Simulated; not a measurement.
**How an unstable AsP2 structure lowers its energy**

Theory: DFT PBE, scalar-relativistic, plane waves, PAW. All cells share a 420 eV cutoff and Γ-centred k meshes spaced at most 0.3 Å⁻¹ (0.19 for metals, 2π included).

The start was the CaC2 type (I4/mmm, No. 139), relaxed within its symmetry. A cell of 6 atoms (2 times the primitive one) was then disturbed at random, relaxed without symmetry and relaxed once more on a fine mesh. The k mesh leaves about 4 meV/atom of noise in metals. No dispersion correction is applied, so the spacing between layers, chains or molecules is poorly fixed, and with it the volume and density.

Before:

```
P As
1.0
    -1.76513    1.76513    5.15984
     1.76513   -1.76513    5.15984
     1.76513    1.76513   -5.15984
P As
2 1
Direct
  0.60468 0.60468 0.00000
  0.39532 0.39532 0.00000
  0.00000 0.00000 0.00000
```

After:

Space group Imm2 (No. 44). a = 3.194 Å, b = 10.024 Å, c = 4.864 Å, α = 90.00°, β = 90.00°, γ = 90.00°
```tsv
atom	site	symmetry	x	y	z
P	4d	m..	0.5000	0.3892	0.5654
As	2b	mm2	0.5000	0.0000	0.3694
```

**Question.** Is this a distortion of the same structure or a reconstruction, and what lowers the energy?

**Answer.** A reconstruction, from I4/mmm (No. 139) to Imm2 (No. 44). As–P bonds form, at 2.44 Å where the closest pair was 2.72 Å apart.

**Question.** What does it gain?

**Answer.** 82 meV/atom, with the volume going from 21.44 to 25.96 Å³/atom. Against the elements the energy goes from 0.47 to 0.39 eV/atom, so the compound stays hypothetical.

Cost: 4 runs of about 21 core-minutes in all, on Intel Xeon 6975P-C (Granite Rapids) (shared hosts).